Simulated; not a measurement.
Level of theory: DFT PBE, scalar-relativistic, plane waves, PAW. Settings: cutoff 420 eV, Γ-centred meshes spaced at most about 0.3 Å⁻¹, and about 0.25 Å⁻¹ or finer for metals (2π included), Gaussian smearing. No spin polarisation.

These are static total energies at zero pressure.

Two forms of Zn4Te3O were relaxed alike.

A.

Space group Pm (No. 6). a = 4.372 Å, b = 8.273 Å, c = 5.776 Å, α = 90.00°, β = 93.92°, γ = 90.00°
| atom | site | symmetry | x | y | z |
| --- | --- | --- | --- | --- | --- |
| Zn | 2c | 1 | 0.0312 | 0.2969 | 0.0276 |
| Zn | 1a | m | 0.5164 | 0.0000 | 0.5066 |
| Zn | 1b | m | 0.3362 | 0.5000 | 0.4762 |
| Te | 2c | 1 | 0.5073 | 0.2648 | 0.7570 |
| Te | 1a | m | 0.9968 | 0.0000 | 0.2449 |
| O | 1b | m | 0.0802 | 0.5000 | 0.2016 |

B.

Space group Pmm2 (No. 25). a = 4.155 Å, b = 8.415 Å, c = 5.554 Å, α = 90.00°, β = 90.00°, γ = 90.00°
```
atom  site  symmetry       x       y       z
  Zn    2g       m..  0.0000  0.3044  0.9595
  Zn    1c       mm2  0.5000  0.0000  0.4760
  Zn    1d       mm2  0.5000  0.5000  0.5835
  Te    2h       m..  0.5000  0.2724  0.2518
  Te    1a       mm2  0.0000  0.0000  0.7621
   O    1b       mm2  0.0000  0.5000  0.7559
```

Question: Which would you expect to be lower, and how large is the difference?

Answer: A is lower, by 42 meV/atom. A has space group Pm (No. 6), 26.0 Å³/atom and a gap of 0.76 eV on its mesh; B has space group Pmm2 (No. 25), 24.3 Å³/atom and no gap. Counting O or Te atoms around Zn (for each partner element, those within 1.25 times its shortest distance or 1.15 times the sum of covalent radii, where it is the nearest in units of that sum or under 1.3; a plus sign parts groups by distance over the sum of covalent radii; a slash parts the counts of unlike sites), A has Zn 3/4 and B has Zn 2+2/4. The lower one is the more open, so pressure narrows the difference. In A, around Zn on a site of symmetry 1 lie 1 O at 1.96 Å and 3 Te at 2.70–2.77 Å; around Te on a site of symmetry 1 lie 4 Zn at 2.61–2.70 Å; O is surrounded by 3 Zn at 1.88–1.96 Å; 3 more sites not described. In B, Zn on a site of symmetry m has 1 O at 2.00 Å and 3 Te at 2.65–2.79 Å; Te on a site of symmetry m is surrounded by 4 Zn at 2.61–2.66 Å; O has 2 Zn at 2.00 Å and 2 Zn at 2.29 Å; 3 more sites not described. Origin: A, invented, then shaken at random and relaxed again; B, invented.

These runs have no spin–orbit coupling, which can matter for Te. Kohn–Sham gaps at this level usually fall short of measured ones. The missing spin–orbit coupling can work the other way here. The zero gap of Pmm2 may come from the functional, which often closes small gaps. Cells relaxed within their symmetry can be saddle points.
